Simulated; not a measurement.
# Ni, beta-Sn type: geometry optimisation

Method: DFT, revPBE, plane waves (420 eV) with PAW, scalar-relativistic. The PAW files were generated under PBE, with cores re-solved for the functional.

k-point mesh 15×15×10, Fermi-Dirac smearing 0.05 eV, starting moments 0.80 ×2 μB. Cell and atoms relax.

Starting structure:

```
Ni
1.0
    -2.19107    2.19107    1.19633
     2.19107   -2.19107    1.19633
     2.19107    2.19107   -1.19633
Ni
2
Direct
  0.00000 0.00000 0.00000
  0.75000 0.25000 0.50000
```

Problem. The pressure at the start is 11.8 GPa. By how much does the volume change?

Solution. From 11.49 to 11.15 Å³ per atom, -2.9 %. The final cell has a = 2.503 Å, c = 4.113 Å (c/a = 1.643).

The cell has left the beta-Sn structure type; it ends in P6_3/mmc.

Problem. How much energy does the relaxation gain?

Solution. 455.8 meV per atom.

The k-point mesh keeps fewer symmetry operations than the starting structure has, so the cell can leave it.

Problem. Which magnetic state does it end in?

Solution. ferromagnetic, net 0.65 μB per atom; moments 0.70 ×2 μB.

Cost: the revPBE relaxation behind this (2 atoms in its input) took 11 min on 2 threads of Intel Xeon Platinum 8488C (Sapphire Rapids). Command: `dft run input.yaml --threads 2 --pin off --max-ram 5120MiB --backend cpu --events-out ev --progress --plain --runs-dir out`. The host was shared, so the time is rough. The program was a development build.
